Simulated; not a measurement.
# BiTe in the antiNiAs structure

Level of theory: DFT, PBE, scalar-relativistic, no spin polarisation; plane waves to 420 eV with PAW datasets, 8×8×6 k-mesh, Gaussian smearing of 0.05 eV. The datasets are the program's generated set soft_2.

```yaml
crystal:
  lattice:
    - [4.19494, 0.00000, 0.00000]
    - [-2.09747, 3.63292, 0.00000]
    - [0.00000, 0.00000, 8.71230]
  atoms:
    - { symbol: Bi, position: [0.33333, 0.66667, 0.25000] }
    - { symbol: Bi, position: [0.66667, 0.33333, 0.75000] }
    - { symbol: Te, position: [0.00000, 0.00000, 0.00000] }
    - { symbol: Te, position: [0.00000, 0.00000, 0.50000] }
```

The start was a prototype's sites filled with these elements. The Crystallography Open Database lists the compound in space groups P-3m1, Fm-3m (rock salt), so this is a trial structure.

The geometry was relaxed with PBE and stays fixed; the gap of the first row includes a band path, the others are on their meshes. A negative pressure means that the level wants a smaller cell.

```json
{"level": "PBE", "k-mesh": "8×8×6", "gap (eV)": "metal", "P (GPa)": "0.0", "rough cost (core-min)": "–"}
```

Problem. One more run on this cell gave a gap of zero (metallic), a pressure of -3.6 GPa. Which level was it?
A. r²SCAN (8×8×6, 500 eV)
B. PBE with spin–orbit coupling (8×8×6)
C. PBEsol (8×8×6)
D. LDA (8×8×6)

Solution. D.

Problem. One more run on this cell gave a gap of zero (metallic), a pressure of -0.7 GPa. Which level was it?
A. PBEsol (8×8×6)
B. r²SCAN (8×8×6, 500 eV)
C. PBE with spin–orbit coupling (8×8×6)
D. LDA (8×8×6)

Solution. B.

The levels offered and not asked for:
| level | k-mesh | gap (eV) | P (GPa) | rough cost (core-min) |
| --- | --- | --- | --- | --- |
| PBE with spin–orbit coupling | 8×8×6 | metal | 1.2 | 1.5 |
| PBEsol | 8×8×6 | metal | -2.5 | 0.19 |

**Why the levels differ.**

To first order a pressure P at this geometry moves the equilibrium volume by ΔV/V ≈ P/B0, with B0 = 44 GPa from PBE's equation of state: PBE with spin–orbit coupling 1.25/43.6 = +2.9 %, about 34.1 Å³/atom; r²SCAN −0.65/43.6 = −1.5 %, about 32.7 Å³/atom; PBEsol −2.52/43.6 = −5.8 %, about 31.3 Å³/atom; LDA −3.62/43.6 = −8.3 %, about 30.4 Å³/atom (from 33.19). These are estimates, not relaxations, and those over 6 % overshoot where the cell shrinks, since it stiffens.

The pressures rise from LDA over PBEsol to PBE. The gradient terms favour an uneven density and so weaken the binding; PBEsol's are smaller than PBE's, and LDA has none.

Pressures are a third of the stress tensor's trace; costs are rough, on shared cores (Arm Neoverse V2).
